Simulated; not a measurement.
DyZr2Se, before and after

The guess for DyZr2Se was made by a generator: random cell by space group and Wyckoff sites (P6/mmm, No. 191). The dimensions are guesses.

POSCAR.start

```
Dy Zr Se
1.0
     4.16341    0.00000    0.00000
    -2.08170    3.60562    0.00000
     0.00000    0.00000    6.59802
Dy Zr Se
1 2 1
Direct
  0.00000 0.00000 0.00000
  0.33333 0.66667 0.00000
  0.66667 0.33333 0.00000
  0.00000 0.00000 0.50000
```

The calculation used an electronic-structure code, DFT PBE, scalar-relativistic, plane waves, PAW, and for the lanthanide a 4f-in-core norm-conserving potential. Cutoff 630 eV, Gaussian smearing, Γ-centred meshes. Cell and atoms relax first on a coarse mesh and then on a finer one. In between, the cell is made exact in the group found at 0.06 Å. In metals the finer mesh still leaves noise of several meV/atom or more. The steps can't lower the symmetry of their start. No spin polarisation in the relaxation; trial moments died out in a coarse test.

POSCAR.end

```
Dy Zr Se
1.0
     5.29612    0.00000    0.00000
    -2.64806    4.58657    0.00000
     0.00000    0.00000    5.39497
Dy Zr Se
1 2 1
Direct
  0.00000 0.00000 0.00000
  0.33333 0.66667 0.00000
  0.66667 0.33333 0.00000
  0.00000 0.00000 0.50000
```

The symmetry stays P6/mmm (No. 191). The volume per atom grows by 32.3 %, from 24.8 to 32.8 Å³. The shortest distance goes from 2.40 Å (Dy–Zr and Zr–Zr) to 2.70 Å (Dy–Se). The ratio c/a of the conventional cell changes by a factor of 0.64. The energy falls by about 2.3 eV/atom (the start's value is from the coarse mesh).

For DyZr2Se, the volume per atom is 32.76 Å³. The density is 5.37 g/cm³, the energy over the elements is +0.65 eV/atom and the gap on the 12×12×10 mesh of the 4-atom cell is 0 eV (a metal).

The zero of energy is the elements' standard structures at the same level; no fitted shifts are applied. The separate elements lie lower, so it is unstable against them.

The last run used Gaussian smearing of 0.10 eV. An odd number of valence electrons (the lanthanide is held trivalent, its 4f shell in the core) allows no gap without spin; another valence of the lanthanide, a larger cell or a magnetic state could open one. The reference form of Se is held partly by dispersion forces, which this level lacks. Trial moments died out on the coarse mesh, so the last step has no spin; another magnetic start might hold. Symmetry constrained the relaxation, so the result can be a saddle point. In all, the 3 runs took 6.6 min on 1 thread of Intel(R) Xeon(R) Platinum 8259CL CPU @ 2.50GHz (Skylake/Cascade Lake), with other jobs on the host. Another cell of DyZr2Se relaxed alike, in P4/mmm, lies 1.09 eV/atom lower, so this cell isn't the stable form at this level.

The lanthanide is trivalent by construction, without f bands, f moments or other valences. The reference runs of the other elements, and any phases without the lanthanide, used 420 eV, which shifts energies against them by under 10 meV/atom. The lanthanide's reference is the lowest of its hcp, dhcp and fcc cells.
